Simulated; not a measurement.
A run on Sn₂TeS as one 4-atom ordering (R-3m) on the rocksalt lattice left the output below. Cell and atoms come from a relaxation with r2SCAN.

The cell given to it:
```cif
data_structure
_symmetry_space_group_name_H-M 'P 1'
_symmetry_Int_Tables_number 1
_cell_length_a 7.4089
_cell_length_b 7.4089
_cell_length_c 7.4089
_cell_angle_alpha 33.849
_cell_angle_beta 33.849
_cell_angle_gamma 33.849
_cell_volume 112.45
loop_
_atom_site_label
_atom_site_type_symbol
_atom_site_fract_x
_atom_site_fract_y
_atom_site_fract_z
_atom_site_occupancy
S1 S 0.00000 0.00000 0.00000 1
Te1 Te 0.50000 0.50000 0.50000 1
Sn1 Sn 0.25895 0.25895 0.25895 1
Sn2 Sn 0.74105 0.74105 0.74105 1
```

What the program printed (shortened):
```
scf.n_extra_bands = 5 over 25 filled bands (N_el = 50.0): the run solves 30 bands
Crystal: 4 atoms, lattice volume = 112.446 Å³
Basis set: ecut = 420 eV, 2171 PW (Γ), FFT grids on a1−a3, a2−a3, a3
Symmetry: 12 space group operations
Space group: R-3m (ITA 166)
k-points: 65 of 512
preconditioner: auto → Resta (q_TF=auto, 2.384 Å⁻¹)  ε∞=2.9  [σ=0.020 eV  ℏωp=22.1 eV]
Free energy (F): -19931.755439 eV
Internal energy: -19931.755419 eV  (E = F + TS)
E sigma→0 (E₀):  -19931.755429 eV
Entropy (-TS):   -0.000020 eV (-0.005 meV/atom)
Fermi energy:    9.233908 eV
--- Forces (eV/Å), atoms counted from 1 ---
  atom   1  S       0.00000      0.00000      0.00000
  atom   2  Te      0.00000      0.00000      0.00000
  atom   3  Sn      0.00000      0.00000      0.01576
  atom   4  Sn      0.00000      0.00000    -0.01576
--- Stress (GPa, compression-positive) ---
        0.929328       0.000000       0.000000
        0.000000       0.929328       0.000000
        0.000000       0.000000       1.010718
  P = ⅓ Tr σ = 0.9565 GPa (9.565 kbar)
--- Band table (eV; the first three rows and the last of 65) ---
  k-point 0: bands = […, 6.2081, 6.2081, 6.8004, 7.6377, 7.6377, 9.1583, 9.3552, 9.8780, 9.8780, 13.0644, …]
  k-point 1: bands = […, 5.9703, 6.0645, 6.7077, 7.3841, 7.4016, 8.2212, 10.0103, 10.2852, 11.6308, 11.7535, …]
  k-point 2: bands = […, 4.6752, 5.7618, 6.4564, 6.9397, 7.3216, 8.1317, 10.1142, 11.0680, 11.1824, 12.3553, …]
  k-point 64: bands = […, 6.1985, 6.1985, 7.5334, 7.5334, 7.6831, 8.1084, 10.9266, 10.9266, 11.1216, 11.2009, …]
```

**Question.** Write the input file that gave this output, leaving the band path aside.

**Answer.**
```yaml
crystal:
  # lattice and atoms as above
kpoints:
  mp_grid: { grid: [8, 8, 8] }
hamiltonian:
  xc: pbe
scf:
  occupations: { method: fermi_dirac, width: 0.02 }
  n_extra_bands: 5
output:
  forces: true
  stress: true
  eigenvalues: true
```
The compression on the r2SCAN cell fits PBE, which tends to larger cells. A single point prints forces and stress when the output block asks for them. Close relatives of this functional can't be ruled out from these lines alone. This is the file that was run; thresholds and some counts can't be read off the log exactly.

With PBE the valence top lies at Γ and the conduction bottom at S₂–F (0.90 of the way from S₂), 0.03 eV higher; the smallest vertical gap, at S₂–F (0.90 of the way from S₂), is 0.08 eV. (This is within a few times the smearing of 0.02 eV, so the filling near the edges can be smeared.)

Run as `dft run input.yaml --threads 2 --pin off --max-ram 2211MiB --backend cpu --events-out ev --progress --plain --runs-dir out`.

Spin-unpolarised throughout. Whether this structure exists isn't addressed.

No spin-orbit coupling is included; it can move band edges with weight on the heavy atoms by tenths of an eV.

Wall-clock times with 4 atoms in the input: PBE band structure, 34 s; r2SCAN relaxation, 2.7 min; PBE relaxation, 3 min. They ran on 2 threads (processor not recorded). Each time covers all that its run computed. The program was a development build.
